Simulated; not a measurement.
The elements of this relaxed trial crystal are hidden behind letters.

```
lattice vectors (Å)
   2.6559   -3.5566    0.0000
   2.6559    3.5566    0.0000
   0.0000    0.0000    4.1977
fractional positions
X 0.0000 0.0000 0.5000
Z 0.5000 0.5000 0.0000
Q 0.5000 0.0000 0.0000
Q 0.0000 0.5000 0.0000
Q 0.5000 0.5000 0.5000
```

The calculation used DFT PBE, scalar-relativistic, plane waves, PAW. Cutoff 420 eV, Γ-centred 10×10×10 mesh (5-atom cell), Gaussian smearing of 0.10 eV, no spin polarisation.

| Item | Value |
| --- | --- |
| Space group | Cmmm (No. 65) |
| Conventional cell | a = 5.312 Å, b = 7.113 Å, c = 4.198 Å |
| Volume per atom | 15.86 Å³ |
| Density | 4.30 g/cm³ |
| Formation energy | +0.05 eV/atom |
| Gap on the 10×10×10 mesh of the 5-atom cell | 0 eV (a metal) |

Energies are uncorrected and count from the elements' standard states at the same level.

**Question.** X is an s-block element of period 5, Z is a p-block element of period 5 and Q is an s-block element of period 1. Which elements are they?

**Answer.** X = Sr, Z = In, Q = H, so the formula is SrInH3. Density times volume gives a mean mass of 4.30 × 15.86/1.6605 = 41.1 u per atom, and this set has 41.1 u. Among the elements that the hints allow, noble gases aside, only these give it. Around Sr lie 2 H at 2.66 Å, 8 H at 3.05 Å and 4 In at 3.39 Å; around In lie 6 H at 2.10–2.22 Å and 4 Sr at 3.39 Å; around H on a site of symmetry 2/m lie 2 In at 2.22 Å; 1 more site not described.

A structure relaxed within its symmetry needn't be a true minimum. Another cell of SrInH3 relaxed alike, in P4mm, lies 29 meV/atom lower, so this cell isn't the stable form at this level.

Wall time of the runs with 5 atoms in the input, where recorded: PBE single point, 1.6 s; PBE cell relaxation (3 runs), 18 s to 2.5 min each. They ran on one thread of Arm Neoverse V2. Launch command: `dft run input.yaml --threads 1 --pin off --max-ram 2560MiB --backend cpu --events-out ev --progress --plain --runs-dir out`. The times give a sense of scale, and aren't a controlled comparison. The hosts were shared, and the program was a development build.
